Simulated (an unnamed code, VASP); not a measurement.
This is a calculation of HfN for VASP 6.6.1.

File INCAR:

```
PREC     = Accurate       # precision mode
ENCUT    = 520            # plane-wave cutoff, eV
EDIFF    = 1E-6           # SCF threshold, eV
ISMEAR   = -1             # smearing method
SIGMA    = 0.05           # smearing width, eV
LREAL    = F              # projectors in reciprocal space
LASPH    = T              # aspherical terms in the spheres
NELM     = 60             # most SCF steps
ALGO     = Normal         # electronic algorithm
ISIF     = 2              # what is computed and relaxed
LWAVE    = F              # write WAVECAR
LCHARG   = T              # write CHGCAR
GGA      = PE             # functional
LELF     = T              # ELF
LVHAR    = T            
NBANDS   = 14             # bands
```

KPOINTS

```
Automatic mesh
0
Gamma
  9 9 9
```

POSCAR

```
HfN
1.0
    2.7868492385      0.0000000000      0.0000000000
    0.0000000000      2.7868492385      0.0000000000
    0.0000000000      0.0000000000      2.7868492385
Hf N
1 1
Direct
    0.5000000000      0.5000000000      0.5000000000
    0.0000000000      0.0000000000      0.0000000000
```

Potentials or basis: VASP PAW PBE potentials, release 64 (Hf_pv, N).

Launch:

```bash
$ cat potpaw_PBE.64/Hf_pv/POTCAR potpaw_PBE.64/N/POTCAR > POTCAR
$ mpirun -np 1 vasp_std > vasp.out
```

**Question.** Translate it to the unnamed code. Potentials there: unnamed-code PAW soft_1.

**Answer.** As run (the cutoff follows the program's own potentials):

File input.yaml:

```yaml
crystal:
  lattice:
    - [2.7868492385, 0.0, 0.0]
    - [0.0, 2.7868492385, 0.0]
    - [0.0, 0.0, 2.7868492385]
  atoms:
    - { symbol: Hf, position: [0.5, 0.5, 0.5] }
    - { symbol: "N", position: [0.0, 0.0, 0.0] }
hamiltonian:
  xc: pbe
  pseudopotentials: { kind: paw, paw: { folder: soft_1 } }
kpoints:
  mp_grid: { grid: [9, 9, 9] }
scf:
  occupations: { method: fermi_dirac, width: 0.05 }
output:
  forces: true
  stress: true
  eigenvalues: true
```

Potentials or basis: unnamed-code PAW soft_1.

Command:

```console
$ dft run input.yaml --threads 1 --pin off --max-ram 3584MiB --backend cpu --events-out ev --progress --plain --runs-dir out
```

Both were run:

|  | VASP | unnamed code | unnamed code less VASP |
| --- | --- | --- | --- |
| gap on the k mesh at the Fermi level (eV) | none | none | - |
| pressure (GPa) | 7.6 | 10.7 | +3.05 |

A gap of «none» marks a metal or a gap that the smearing closes. The two sets of potentials don't hold the same shells in valence.

Spin-orbit coupling is left out, which matters for the levels of Hf.

How long it took:

- unnamed code: 0.85 s of wall time on 1 thread of an Intel Xeon at 2.3 GHz, started by `dft run input.yaml --threads 1 --pin off --max-ram 3584MiB --backend cpu --events-out ev --progress --plain --runs-dir out`.

Each time is that of a single run on a shared host, so it is rough. A time includes anything else that the run computed. The unnamed code was a development build.
